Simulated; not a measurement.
Crystal: WC.

```
W C
1.0
     1.64035   -2.11804    0.00000
     1.64035    2.11804    0.00000
     0.00000    0.00000    4.30942
W C
1 1
Direct
  0.50000 0.50000 0.50000
  0.00000 0.00000 0.00000
```

The cell was built by a generator and needn't be a form met in nature.

Below is the output of the program for this cell. Logs are shortened: lines on timing, memory, paths and dates and some standing lists are left out, and cuts for length are marked.

```text
Warning: RAYON_NUM_THREADS=2 ignored (pool sized by the plan → 2); use --threads N
Engine: dft, aarch64-unknown-linux-gnu
Pseudopotentials: kind: paw
Pseudopotential: W, paw, valence charge 14, recommended cutoff 420 eV (normal), W.paw
Pseudopotential: C, paw, valence charge 4, recommended cutoff 420 eV (normal), C.paw
Functional definition: PBE
  parameter kappa = 0.804
  parameter beta = 0.06672455060314922
  exchange = pbe_x(kappa = kappa, mu = beta*pi^2/3)
  correlation = pbe_c(beta = beta)
Crystal: 2 atoms, lattice volume = 29.945 Å³
Basis set: ecut = 420 eV, 577 PW (Γ), exchange–correlation on 36×36×60 points (8 copies of the dense FFT grid, shifted against one another)
Bands: 13, of which v1, the nominal top of the filled ones, is band 9 counted from 1 (8 counted from 0)
Symmetry: 8 space group operations
Space group: Cmmm (ITA 65), of the structure as read, at distance tolerance 3.1e-5 Å
k-points: 124 of 600
Non-local potential: W, projectors of the file, l = 0: 3, l = 1: 2, l = 2: 2, l = 3: 1
Non-local potential: C, projectors of the file, l = 0: 2, l = 1: 2, l = 2: 1
PAW form: soft (Blöchl's): semilocal exchange-correlation on the pseudo side does not see the compensation charge
PAW one-centre angular grid: W, 590 points (default); XC on 64 Gauss nodes
PAW one-centre angular grid: C, 110 points (default); XC on 64 Gauss nodes
Initial density: superposition of atomic densities (neutral atoms: chi_scale 0, normalization atom), corrected by the library's trained network
Initial wavefunctions: pseudopotential atomic-orbital guess
Functional: x = pbe(κ = 0.804, μ = 0.2195149727645171), c = pbe(β = 0.06672455060314922)
SCF iter   1: F=—  HF=-10630.275836 eV  |F-HF|=—  |Δ(HF+E_count)|=         —  Δρ=8.13e-3  dr2=1.53e-2  ethr=1.77e-3  ⟨swp⟩=6.0  Hψ=8019  notcnv=0
preconditioner: auto → none  [insulator: Δε(μ)=0.035 eV  Ē_g=6.205 eV  σ=0.012 eV  W_gap=0.67  n_scr=6 (ndim 8)  ℏωp=21.5 eV  f_vac=0.000  D(μ)=1.42/eV (n_scr^D=16)  ε∞_Penn≈13.0]
SCF iter   2: F=—  HF=-10630.274755 eV  |F-HF|=—  |Δ(HF+E_count)|=   1.08e-3  Δρ=3.32e-3  dr2=1.68e-3  ethr=8.50e-5  ⟨swp⟩=2.0  Hψ=2968  notcnv=0  defer=21
SCF iter   3: F=—  HF=-10630.274922 eV  |F-HF|=—  |Δ(HF+E_count)|=   1.66e-4  Δρ=5.94e-4  dr2=3.18e-5  ethr=9.35e-6  ⟨swp⟩=2.2  Hψ=2177  notcnv=0  defer=25
SCF iter   4: F=—  HF=-10630.274954 eV  |F-HF|=—  |Δ(HF+E_count)|=   3.26e-5  Δρ=5.02e-5  dr2=4.20e-7  ethr=1.76e-7  ⟨swp⟩=2.3  Hψ=2219  notcnv=0  defer=25
iter 5 did not close the SCF: its close was put off for the readings that it lacked (scf_convergence_deferred on its scf_iter line)
SCF iter   5: F=-10630.274954 eV  HF=-10630.274954 eV  |F-HF|=7.40e-9  |Δ(HF+E_count)|=   1.91e-7  Δρ=9.76e-6  dr2=1.04e-8  ethr=2.33e-9  ⟨swp⟩=2.4  Hψ=2541  notcnv=0  defer=25
SCF iter   6: F=-10630.274954 eV  HF=-10630.274954 eV  |F-HF|=8.37e-11  |Δ(HF+E_count)|=   9.52e-9  Δρ=1.84e-6  dr2=4.98e-10  ethr=5.80e-11  ⟨swp⟩=2.6  Hψ=5746  notcnv=0
SCF 1 converged in 6 iterations: F = -10630.274954 eV  dr2 = 4.98e-10
  greatest PAW one-centre occupation: 1.000 electrons in one spin orbital (limit 2), on the W atom at site 0 (counted from 0), in its partial waves of l = 0
SCF converged after 6 iterations
Free energy (F): -10630.274954 eV
Harris-Foulkes:  -10630.274954 eV  (|F-HF|=8.37e-11)
Internal energy: -10630.274834 eV  (E = F + TS)
E sigma→0 (E₀):  -10630.274894 eV
Entropy (-TS):   -0.000120 eV (-0.060 meV/atom)
Fermi energy:    13.716860 eV
--- Per-component energies (eV) ---
  E_band       = -178.186592
  E_kinetic    = 517.326791
  E_local      = -1022.226569  (includes V_loc(G=0)·N_el)
  E_nonlocal   = 29.432491
  E_hartree    = 357.746938
  E_xc         = -308.078964
  E_vxc        = -289.175150  (∫ρ·V_xc dr)
  E_paw        = -8659.635322  (= ΣΔE_a)
  E_vpaw       = -129.037318  (= ΣTr[D̂ρ^β])
  E_aug_tail   = -0.000072  (compensation charges beyond the density's cutoff)
  E_ewald      = -1544.840126
  E_smearing   = -0.000120  (= −TS)
  E_closure    = -0.000000  (closes the sum)
  Σ components = -10630.274954   (vs F -10630.274954, Δ=0.00e0)
--- Forces (eV/Å), atoms counted from 1 ---
  atom   1  W      0.00000000     0.00000000     0.00000000
  atom   2  C      0.00000000     0.00000000     0.00000000
  max |Σ_I F_I| component: 9.86e-32 eV/Å
--- Stress (GPa, compression-positive) ---
      -35.128728       0.000000       0.000000
        0.000000      -2.260109       0.000000
        0.000000       0.000000     -58.900291
  P = ⅓ Tr σ = -32.0964 GPa (-320.964 kbar)
--- Band table (eV; the first three rows and the last of 124) ---
  k-point 0: bands = ["-61.0142", "-25.3590", "-24.7078", "-24.4469", "1.4144", "8.1166", "10.2913", "10.4964", "15.5183", "15.7711", "15.8085", "16.3619", "16.4156"]
  k-point 1: bands = ["-61.0142", "-25.3608", "-24.7077", "-24.4469", "1.6016", "7.4691", "10.2977", "10.7031", "14.7119", "16.0930", "16.1586", "16.7448", "16.7917"]
  k-point 2: bands = ["-61.0141", "-25.3644", "-24.7075", "-24.4468", "2.0609", "6.3413", "10.3106", "10.9427", "14.1127", "15.8349", "16.2713", "17.2520", "17.7065"]
  k-point 123: bands = ["-60.8626", "-25.6586", "-25.3402", "-25.1345", "6.3355", "8.0189", "8.6881", "10.8289", "13.9168", "14.7734", "16.3519", "17.3283", "17.8715"]
```

What input gives this log?

Single point with PBE, no spin polarisation. The files as run (others can give the same):

input.yaml
```yaml
crystal:
  lattice:
    - [1.64034611, -2.1180379, 0.0]
    - [1.64034611, 2.1180379, 0.0]
    - [0.0, 0.0, 4.3094211]
  atoms:
    - { symbol: W, position: [0.5, 0.5, 0.5] }
    - { symbol: C, position: [0.0, 0.0, 0.0] }
hamiltonian:
  xc: pbe
  pseudopotentials: { kind: paw }
kpoints:
  mp_grid: { grid: [10, 10, 6] }
scf:
  occupations: { method: gaussian, width: 0.012 }
output:
  forces: true
  stress: true
  eigenvalues: true
```

Potentials or basis: built-in PAW.
Launch:
```console
$ dft run input.yaml --threads 2 --pin off --max-ram 5632MiB --backend cpu --events-out ev --progress --plain --runs-dir out
```

Caveat: the pressure on the cell as given is tens of GPa.

Run time: the PBE single point behind this (2 atoms in its input) took 1.2 s (wall time) on 2 threads of Arm Neoverse V2, with a peak memory of 0.32 GiB. The host was shared, and the program was a development build.
